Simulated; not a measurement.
# ZrAs (P6mm): further runs

The runs below take ZrAs through band structure, with PBEsol, RPBE, revPBE.

Program: an electronic-structure code. These are calculated values, not measurements. Logs are shortened: lines on timing, memory, paths and dates and some standing lists are left out, and cuts for length are marked.

## 1. Starting point

The structure is hexagonal, space group P6mm (No. 183). Conventional cell: a = 2.949 Å, b = 2.949 Å, c = 5.810 Å, α = 90.00°, β = 90.00°, γ = 120.00°. Zr (site symmetry 6mm) is surrounded by 1 As at 2.34 Å. As (site symmetry 6mm) is surrounded by 1 Zr at 2.34 Å.

The cell was built by a generator and needn't be a form met in nature.

## 2. Band structure, PBEsol, spin-orbit coupling, no magnetisation

The input, input.yaml:

```yaml
crystal:
  lattice:
    - [2.9485508, 0.0, 0.0]
    - [-1.4742754, 2.5535199, 0.0]
    - [0.0, 0.0, 5.81008227]
  atoms:
    - { symbol: Zr, position: [0.0, 0.0, 0.38862889] }
    - { symbol: As, position: [0.0, 0.0, 0.98608461] }
hamiltonian:
  xc: pbesol
  pseudopotentials: { kind: paw_fr }
magnetization:
  noncollinear: true
  spin_orbit: true
kpoints:
  mp_grid: { grid: [7, 7, 4] }
  band_path:
    path:
      - [[0.0, 0.0, 0.0], [0.5, 0.0, 0.0], [0.3333333333, 0.3333333333, 0.0], [0.0, 0.0, 0.0], [0.0, 0.0, 0.5], [0.5, 0.0, 0.5], [0.3333333333, 0.3333333333, 0.5], [0.0, 0.0, 0.5]]
      - [[0.5, 0.0, 0.5], [0.5, 0.0, 0.0]]
      - [[0.3333333333, 0.3333333333, 0.0], [0.3333333333, 0.3333333333, 0.5]]
    npoints: 14
scf:
  occupations: { method: fermi_dirac, width: 0.05 }
  n_extra_bands: 6
output:
  forces: true
  stress: true
  eigenvalues: true
  fatbands: true
```

Potentials or basis: built-in PAW.

Command:

```
$ dft run input.yaml --threads 2 --pin off --max-ram 5632MiB --backend cpu --events-out ev --progress --plain --runs-dir out
```

Standard output:

```text
Warning: RAYON_NUM_THREADS=2 ignored (pool sized by the plan → 2); use --threads N
scf.n_extra_bands = 6 over 27 filled bands (N_el = 27.0): the run solves 33 bands
Engine: dft, aarch64-unknown-linux-gnu
Pseudopotentials: kind: paw_fr
Pseudopotential: Zr, paw_fr, valence charge 12, recommended cutoff 420 eV (normal), Zr.paw#standard-fr
Pseudopotential: As, paw_fr, valence charge 15, recommended cutoff 420 eV (normal), As.paw#standard-fr
Functional definition: PBEsol
  exchange = pbesol_x
  correlation = pbesol_c
non-collinear run that drives no moment, with spin-orbit: no starting moment large enough to seed its density (crystal.atoms[].spin), no starting occupations that ask for one, no magnetisation constraint and no magnetic field, so the semilocal B_xc is pinned to zero
Crystal: 2 atoms, lattice volume = 43.745 Å³
Basis set: ecut = 420 eV, 835 PW (Γ), exchange–correlation on 40×40×80 points (8 copies of the dense FFT grid, shifted against one another)
Bands: 33, of which v1, the nominal top of the filled ones, is band 27 counted from 1 (26 counted from 0)
Symmetry: 12 space group operations + 12 with time reversal
Magnetic group: BNS 183.186 (UNI 1416), of the structure as read, at distance tolerance 3.5e-5 Å
k-points: 24 of 196 (time reversal used)
Projection manifold: j_resolved (fully-relativistic pseudo-atomic orbitals)
Non-local potential: Zr, projectors of the file, l = 0: 3, l = 1: 4, l = 2: 4, l = 3: 4
Non-local potential: As, projectors of the file, l = 0: 2, l = 1: 4, l = 2: 6, l = 3: 2
PAW form: soft (Blöchl's): semilocal exchange-correlation on the pseudo side does not see the compensation charge
PAW frozen core: Zr, regenerated for the run's functional, and the local potential with it (the file was generated under x = pbe(κ = 0.804, μ = 0.2195149727645171), c = pbe(β = 0.06672455060314922))
PAW frozen core: As, regenerated for the run's functional, and the local potential with it (the file was generated under x = pbe(κ = 0.804, μ = 0.2195149727645171), c = pbe(β = 0.06672455060314922))
PAW one-centre angular grid: Zr, 590 points (default); XC on 64 Gauss nodes
PAW one-centre angular grid: As, 590 points (default); XC on 64 Gauss nodes
Initial density: superposition of atomic densities (chi_scale 0.1, normalization cell, long waves kept (reshape's long-wave potential 0.07 eV rms))
Initial wavefunctions: pseudopotential atomic-orbital guess
Functional: x = pbesol(κ = 0.804, μ = 0.12345679012345678), c = pbesol(β = 0.046)
SCF iter   1: F=—  HF=-8948.948203 eV  |F-HF|=—  |Δ(HF+E_count)|=         —  Δρ=1.48e-1  dr2=5.93e1  dr2_m=0.00e0 (ungated)  ethr=3.10e-3  |M|=0.00e0 ∫|m|=0.00e0 μB  |m|>n=0.0e0 m-floor=0.0e0 τ_xc=0.0e0  β_m=0.30  ⟨swp⟩=6.6  Hψ=3735  notcnv=0  defer=2
preconditioner: auto → Kerker (q_TF=auto, 2.517 Å⁻¹)  [metal: Δε(μ)=0.106 eV  Ē_g=5.109 eV  σ=0.050 eV  W_gap=0.48  n_scr=10 (ndim 8)  ℏωp=16.8 eV  f_vac=0.000  D(μ)=1.95/eV (n_scr^D=22)]
spin=Noncollinear: Kerker preconditioning applied to the charge; magnetization (m_x, m_y, m_z) channels mix plain (no charge-response kernel on spin).
SCF iter   2: F=—  HF=-8944.223697 eV  |F-HF|=—  |Δ(HF+E_count)|=    4.72e0  Δρ=9.16e-2  dr2=2.42e1  dr2_m=0.00e0 (ungated)  ethr=3.10e-3  |M|=0.00e0 ∫|m|=0.00e0 μB  |m|>n=0.0e0 m-floor=0.0e0 τ_xc=0.0e0  β_m=0.53  ⟨swp⟩=3.9  Hψ=1797  notcnv=0  defer=12
SCF iter   3: F=—  HF=-8941.215771 eV  |F-HF|=—  |Δ(HF+E_count)|=    3.01e0  Δρ=2.43e-2  dr2=4.10e-1  dr2_m=0.00e0 (ungated)  ethr=3.10e-3  |M|=0.00e0 ∫|m|=0.00e0 μB  |m|>n=0.0e0 m-floor=0.0e0 τ_xc=0.0e0  β_m=0.61  ⟨swp⟩=4.3  Hψ=2020  notcnv=0  defer=11
SCF iter   4: F=—  HF=-8941.133594 eV  |F-HF|=—  |Δ(HF+E_count)|=   8.22e-2  Δρ=1.12e-2  dr2=1.47e-1  dr2_m=0.00e0 (ungated)  ethr=1.52e-3  |M|=0.00e0 ∫|m|=0.00e0 μB  |m|>n=0.0e0 m-floor=0.0e0 τ_xc=0.0e0  β_m=0.81  ⟨swp⟩=2.0  Hψ=1092  notcnv=0  defer=17
SCF iter   5: F=—  HF=-8941.100723 eV  |F-HF|=—  |Δ(HF+E_count)|=   3.29e-2  Δρ=2.77e-3  dr2=8.63e-3  dr2_m=0.00e0 (ungated)  ethr=5.44e-4  |M|=0.00e0 ∫|m|=0.00e0 μB  |m|>n=0.0e0 m-floor=0.0e0 τ_xc=0.0e0  β_m=0.90  ⟨swp⟩=2.4  Hψ=1129  notcnv=0  defer=17
SCF iter   6: F=—  HF=-8941.099022 eV  |F-HF|=—  |Δ(HF+E_count)|=   1.70e-3  Δρ=7.80e-4  dr2=9.03e-4  dr2_m=0.00e0 (ungated)  ethr=3.20e-5  |M|=0.00e0 ∫|m|=0.00e0 μB  |m|>n=0.0e0 m-floor=0.0e0 τ_xc=0.0e0  β_m=0.85  ⟨swp⟩=2.7  Hψ=1219  notcnv=0  defer=17
SCF iter   7: F=—  HF=-8941.098653 eV  |F-HF|=—  |Δ(HF+E_count)|=   3.69e-4  Δρ=5.31e-4  dr2=4.77e-4  dr2_m=0.00e0 (ungated)  ethr=3.34e-6  |M|=0.00e0 ∫|m|=0.00e0 μB  |m|>n=0.0e0 m-floor=0.0e0 τ_xc=0.0e0  β_m=0.85  ⟨swp⟩=2.1  Hψ=1368  notcnv=0  defer=17
SCF iter   8: F=—  HF=-8941.098564 eV  |F-HF|=—  |Δ(HF+E_count)|=   8.92e-5  Δρ=1.46e-4  dr2=8.97e-6  dr2_m=0.00e0 (ungated)  ethr=1.77e-6  |M|=0.00e0 ∫|m|=0.00e0 μB  |m|>n=0.0e0 m-floor=0.0e0 τ_xc=0.0e0  β_m=0.92  ⟨swp⟩=2.1  Hψ=1050  notcnv=0  defer=17
SCF iter   9: F=—  HF=-8941.098563 eV  |F-HF|=—  |Δ(HF+E_count)|=   8.53e-7  Δρ=2.38e-5  dr2=4.27e-7  dr2_m=0.00e0 (ungated)  ethr=3.32e-8  |M|=0.00e0 ∫|m|=0.00e0 μB  |m|>n=0.0e0 m-floor=0.0e0 τ_xc=0.0e0  β_m=0.96  ⟨swp⟩=2.7  Hψ=1272  notcnv=0  defer=17
SCF iter  10: F=-8941.098563 eV  HF=-8941.098563 eV  |F-HF|=6.54e-9  |Δ(HF+E_count)|=   1.41e-9  Δρ=5.70e-6  dr2=1.74e-8  dr2_m=0.00e0 (ungated)  ethr=3.70e-10  |M|=0.00e0 ∫|m|=0.00e0 μB  |m|>n=0.0e0 m-floor=0.0e0 τ_xc=0.0e0  ⟨swp⟩=8.8  Hψ=3554  notcnv=0
SCF 1 converged in 10 iterations: F = -8941.098563 eV  dr2 = 1.74e-8
NSCF: frozen V_eff on 129 k-points
SCF converged after 10 iterations
Magnetization: |M| = 0.0000 μB,  M = (+0.0000, +0.0000, +0.0000) μB
Absolute magnetization: 0.0000 μB (∫|m|)
  site 0: m = (+0.0000, +0.0000, +0.0000) μB, |m| = 0.0000 μB  (R = 0.96 Å)
  site 1: m = (+0.0000, +0.0000, +0.0000) μB, |m| = 0.0000 μB  (R = 0.96 Å)
Free energy (F): -8941.098563 eV
Harris-Foulkes:  -8941.098563 eV  (|F-HF|=6.54e-9)
Internal energy: -8941.076031 eV  (E = F + TS)
E sigma→0 (E₀):  -8941.087297 eV
Entropy (-TS):   -0.022532 eV (-11.266 meV/atom)
Fermi energy:    12.349276 eV
--- Per-component energies (eV) ---
  E_band       = -315.217501
  E_kinetic    = 441.651716
  E_local      = -2559.704053  (includes V_loc(G=0)·N_el)
  E_nonlocal   = -584.330278
  E_hartree    = 1254.479157
  E_xc         = -240.619226
  E_vxc        = -271.499524  (∫ρ·V_xc dr)
  E_paw        = -4694.168633  (= ΣΔE_a)
  E_vpaw       = 149.702378  (= ΣTr[D̂ρ^β])
  E_aug_tail   = 0.000031  (compensation charges beyond the density's cutoff)
  E_ewald      = -2559.521118
  E_core_change = 1.136373  (= ΣΔE_core)
  E_smearing   = -0.022532  (= −TS)
  E_closure    = 0.000000  (closes the sum)
  Σ components = -8941.098563   (vs F -8941.098563, Δ=0.00e0)
--- Forces (eV/Å), atoms counted from 1 ---
  atom   1  Zr    -0.00000000    -0.00000000     4.40613034
  atom   2  As     0.00000000    -0.00000000    -4.40599858
  max |Σ_I F_I| component: 1.32e-4 eV/Å
--- Stress (GPa, compression-positive) ---
        6.710371      -0.000000       0.000000
       -0.000000       6.710371      -0.000000
        0.000000       0.000000      20.108732
  P = ⅓ Tr σ = 11.1765 GPa (111.765 kbar)
--- Band table (eV; the first three rows and the last of 24) ---
  k-point 0: bands = ["-36.0658", "-36.0658", "-23.8012", "-23.8012", "-23.6743", "-23.6743", "-23.1010", "-23.1010", "-22.9691", "-22.9691", "-22.9506", "-22.9506", "-15.0813", "-15.0813", "-13.3578", "-13.3578", "-12.7414", "-12.7414", "-0.8797", "-0.8797", "8.5025", "8.5025", "8.9105", "8.9105", "12.8135", "12.8135", "13.6916", "13.6916", "13.8068", "13.8068", "15.9006", "15.9006", "16.0526"]
  k-point 1: bands = ["-36.0658", "-36.0658", "-23.8012", "-23.8012", "-23.6745", "-23.6745", "-23.1010", "-23.1010", "-22.9691", "-22.9691", "-22.9509", "-22.9509", "-15.0817", "-15.0817", "-13.3585", "-13.3585", "-12.7414", "-12.7414", "-0.7977", "-0.7977", "7.5255", "7.5255", "9.3327", "9.3327", "13.6931", "13.6931", "13.8083", "13.8083", "13.8471", "13.8471", "15.8081", "15.8081", "15.9627"]
  k-point 2: bands = ["-36.0658", "-36.0658", "-23.8012", "-23.8012", "-23.6747", "-23.6747", "-23.1010", "-23.1010", "-22.9691", "-22.9691", "-22.9512", "-22.9512", "-15.0821", "-15.0821", "-13.3591", "-13.3591", "-12.7413", "-12.7413", "-0.7116", "-0.7116", "6.9524", "6.9524", "9.4385", "9.4385", "13.6946", "13.6946", "13.8099", "13.8099", "14.9637", "14.9637", "15.7260", "15.7260", "15.8809"]
  k-point 23: bands = ["-35.7932", "-35.7932", "-23.7870", "-23.7863", "-23.6725", "-23.6725", "-23.0808", "-23.0808", "-22.9771", "-22.9764", "-22.9411", "-22.9410", "-15.4851", "-15.4848", "-13.8873", "-13.8863", "-13.6147", "-13.6146", "3.3682", "3.3720", "7.9206", "7.9268", "9.4198", "9.4222", "10.7730", "10.7841", "12.1490", "12.1629", "12.8356", "12.8684", "13.4357", "13.4363", "14.5645"]
```

It took 23 s on 2 threads of Arm Neoverse V2, shared host; peak memory 0.49 GiB.

Results:

| Quantity | Value |
| --- | --- |
| Free energy | -8941.0986 eV |
| Pressure | 11.2 GPa |
| Largest force | 4.406 eV/Å |
| Band gap on the k mesh | none (metal or under the smearing width) |

Forces in eV/Å, atoms in the order of the input:
```
Zr   0.000  0.000  4.406
As   0.000  0.000 -4.406
```

Stress tensor (GPa, compression positive):
```
 6.71  0.00  0.00
 0.00  6.71  0.00
 0.00  0.00 20.11
```

Levels at the corners of the path, in eV from the Fermi level:
| point | band 23 | band 24 | band 25 | band 26 | band 27 | band 28 | band 29 | band 30 |
| --- | --- | --- | --- | --- | --- | --- | --- | --- |
| Γ | -3.44 | -3.44 | 0.46 | 0.46 | 1.34 | 1.34 | 1.46 | 1.46 |
| M | -2.54 | -2.54 | -1.26 | -1.26 | -0.47 | -0.47 | 1.61 | 1.61 |
| K | -3.78 | -3.78 | 0.05 | 0.05 | 0.07 | 0.07 | 0.08 | 0.13 |
| Γ | -3.44 | -3.44 | 0.46 | 0.46 | 1.34 | 1.34 | 1.46 | 1.46 |
| A | -2.91 | -2.91 | 1.35 | 1.35 | 1.46 | 1.46 | 2.61 | 2.61 |
| L | -2.70 | -2.70 | -1.70 | -1.70 | -0.02 | -0.02 | 1.36 | 1.36 |
| H | -3.96 | -3.95 | -1.34 | -1.34 | 0.29 | 0.29 | 0.37 | 0.41 |
| A | -2.91 | -2.91 | 1.35 | 1.35 | 1.46 | 1.46 | 2.61 | 2.61 |
| L | -2.70 | -2.70 | -1.70 | -1.70 | -0.02 | -0.02 | 1.36 | 1.36 |
| M | -2.54 | -2.54 | -1.26 | -1.26 | -0.47 | -0.47 | 1.61 | 1.61 |
| K | -3.78 | -3.78 | 0.05 | 0.05 | 0.07 | 0.07 | 0.08 | 0.13 |
| H | -3.96 | -3.95 | -1.34 | -1.34 | 0.29 | 0.29 | 0.37 | 0.41 |

Caveat: this functional lacks dispersion, which binds the layers, so the pressure and a relaxed spacing across them are unreliable; the PAW data sets come from PBE, with cores solved anew for the run's functional, which leaves a small shift of forces and pressure; forces of over 1 eV/Å show positions far from the minimum, so gaps and moduli don't describe the material at rest.

(Part 1 of 2 ends here.)
